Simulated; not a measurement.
# YbCuAs2 (P4/nmm): equation of state with a fit from a Python script

A script is to give an equation of state with a fit; the system is YbCuAs2 (P4/nmm).

All numbers are computed with an electronic-structure code, driven from Python. Level of theory: DFT PBEsol, plane waves, PAW.

## Step 1: The system

It takes space group P4/nmm (No. 129, tetragonal). Conventional cell: a = 3.842 Å, b = 3.842 Å, c = 9.743 Å, α = 90.00°, β = 90.00°, γ = 90.00°. Yb (site symmetry 4mm) is surrounded by 8 As at 2.88 to 3.00 Å and 4 Cu at 3.21 Å. Cu (site symmetry -4m2) has 4 As at 2.51 Å and 4 Cu at 2.72 Å in its first shell of neighbours. As (site symmetry -4m2) is surrounded by 4 As at 2.72 Å and 4 Yb at 3.00 Å. As (site symmetry 4mm) is surrounded by 4 Cu at 2.51 Å and 4 Yb at 2.88 Å.

The script holds or builds the structure itself.

## Step 2: The code

Contents of eos.py:

```python
"""Energy against volume for YbCuAs2, with a fit."""

import dft as az
import numpy as np
from pymatgen.analysis.eos import EOS

VECTORS = np.array([
    [3.842, 0.0, 0.0],
    [0.0, 3.842, 0.0],
    [0.0, 0.0, 9.743],
])
SITES = [
    ("Yb", (0.5, 0.0, 0.23624)),
    ("Yb", (0.0, 0.5, 0.76376)),
    ("Cu", (0.0, 0.0, 0.5)),
    ("Cu", (0.5, 0.5, 0.5)),
    ("As", (0.0, 0.0, 0.0)),
    ("As", (0.5, 0.5, 0.0)),
    ("As", (0.0, 0.5, 0.33484)),
    ("As", (0.5, 0.0, 0.66516)),
]


def make_crystal(cell):
    crystal = az.Crystal(lattice=az.Lattice.of(cell))
    for symbol, position in SITES:
        crystal = crystal.atom(symbol, position)
    return crystal


def main() -> None:
    # scale the volume, keep shape and fractions
    volumes, energies = [], []
    for scale in np.linspace(0.92, 1.08, 7):
        cell = VECTORS * scale ** (1 / 3)
        setup = (
            make_crystal(cell).calculation()
            .basis(550)  # plane waves up to this kinetic energy
            .functional("PBEsol")
            .occupations("gaussian", width=150 * az.meV)
            .kpoints(7, 7, 3)
        )
        summary = setup.run().report
        volumes.append(abs(np.linalg.det(cell)) / len(SITES))
        energies.append(summary["free_energy_ev"] / len(SITES))
        print(f"V = {volumes[-1]:8.4f} A^3/atom  F = {energies[-1]:.5f} eV/atom")

    for form in ["birch_murnaghan"]:
        fit = EOS(eos_name=form).fit(volumes, energies)
        print(f"{form:18s} V0 {fit.v0:8.4f} A^3/atom  B0 {fit.b0_GPa:7.1f} GPa  B1 {fit.b1:5.2f}")


if __name__ == "__main__":
    main()
```

## Step 3: What the engine is handed

The package turns the script's settings into the engine's input (first run):

```yaml
crystal:
  lattice:
    - [3.7366862703328447, 0.0, 0.0]
    - [0.0, 3.7366862703328447, 0.0]
    - [0.0, 0.0, 9.475932933850315]
  atoms:
    - { symbol: Yb, position: [0.5, 0.0, 0.23624] }
    - { symbol: Yb, position: [0.0, 0.5, 0.76376] }
    - { symbol: Cu, position: [0.0, 0.0, 0.5] }
    - { symbol: Cu, position: [0.5, 0.5, 0.5] }
    - { symbol: As, position: [0.0, 0.0, 0.0] }
    - { symbol: As, position: [0.5, 0.5, 0.0] }
    - { symbol: As, position: [0.0, 0.5, 0.33484] }
    - { symbol: As, position: [0.5, 0.0, 0.66516] }
basis:
  ecutwfc: 550.0
kpoints:
  mp_grid:
    grid: [7, 7, 3]
hamiltonian:
  xc: pbesol
scf:
  occupations:
    method: gaussian
    width: 0.15
```

## Step 4: The run

Run with:

```bash
> python eos.py
```

Standard output:

```text
V =  16.5388 A^3/atom  F = -7473.52631 eV/atom
V =  17.0182 A^3/atom  F = -7473.54257 eV/atom
V =  17.4976 A^3/atom  F = -7473.54951 eV/atom
V =  17.9770 A^3/atom  F = -7473.54843 eV/atom
V =  18.4564 A^3/atom  F = -7473.54046 eV/atom
V =  18.9358 A^3/atom  F = -7473.52657 eV/atom
V =  19.4152 A^3/atom  F = -7473.50761 eV/atom
birch_murnaghan    V0  17.6653 A^3/atom  B0    93.4 GPa  B1  4.58
```

Run time: 2.8 min. Hardware: 1 thread of Arm Neoverse V1, shared host; peak memory 0.78 GiB.

## Step 5: Inputs of later runs

The engine's inputs for some of the other runs:

Run 4, against run 1:

```diff
@@ -3,3 +3,3 @@
-    - [3.7366862703328447, 0.0, 0.0]
-    - [0.0, 3.7366862703328447, 0.0]
-    - [0.0, 0.0, 9.475932933850315]
+    - [3.842, 0.0, 0.0]
+    - [0.0, 3.842, 0.0]
+    - [0.0, 0.0, 9.743]
```

Run 5, against run 1:

```diff
@@ -3,3 +3,3 @@
-    - [3.7366862703328447, 0.0, 0.0]
-    - [0.0, 3.7366862703328447, 0.0]
-    - [0.0, 0.0, 9.475932933850315]
+    - [3.875851964525035, 0.0, 0.0]
+    - [0.0, 3.875851964525035, 0.0]
+    - [0.0, 0.0, 9.828845832995162]
```

Run 7, against run 1:

```diff
@@ -3,3 +3,3 @@
-    - [3.7366862703328447, 0.0, 0.0]
-    - [0.0, 3.7366862703328447, 0.0]
-    - [0.0, 0.0, 9.475932933850315]
+    - [3.941836552279122, 0.0, 0.0]
+    - [0.0, 3.941836552279122, 0.0]
+    - [0.0, 0.0, 9.996177389082636]
```

## Step 6: The engine's runs

The 7 runs, in the order started:

```tsv
run	volume (Å³/atom)	energy from run 3 (meV/atom)	SCF cycles	CPU time (s)
1	16.539	23.20	10	21
2	17.018	6.94	10	22
3	17.498	0.00	10	23
4	17.977	1.08	11	24
5	18.456	9.04	11	24
6	18.936	22.93	11	25
7	19.415	41.90	11	24
```

Energies are free energies F = E - TS of the smeared occupations. 

## Step 7: Outcome

| quantity | value |
| --- | --- |
| runs compared | 7 |
| range of energy | 41.90 meV/atom |
| lowest point, volume (Å³/atom) | 17.498 |
| equilibrium volume (fit) | 17.67 Å³/atom |
| bulk modulus (fit) | 93 GPa |

A third-order Birch-Murnaghan fit through the 7 points has its minimum at 17.67 Å³ an atom, 1.7 % below the typed cell, with a bulk modulus of 93 GPa and dB/dP = 4.6. From that minimum the energy rises by 23.7 meV an atom on the compressed side and 42.4 meV on the expanded side. Caveats:
- Semilocal functionals put the nearly full 4f shell of Yb too close to the Fermi level.
- Shape and fractional positions are held along the curve, so the bulk modulus is an upper value where they are free to relax, by a factor of two or more in layered or hydrogen-bonded cells.
- For a metal this k-point mesh is coarse: on a finer one energies can move by several to tens of meV an atom and pressures by half a GPa or more, differences at one mesh by less.
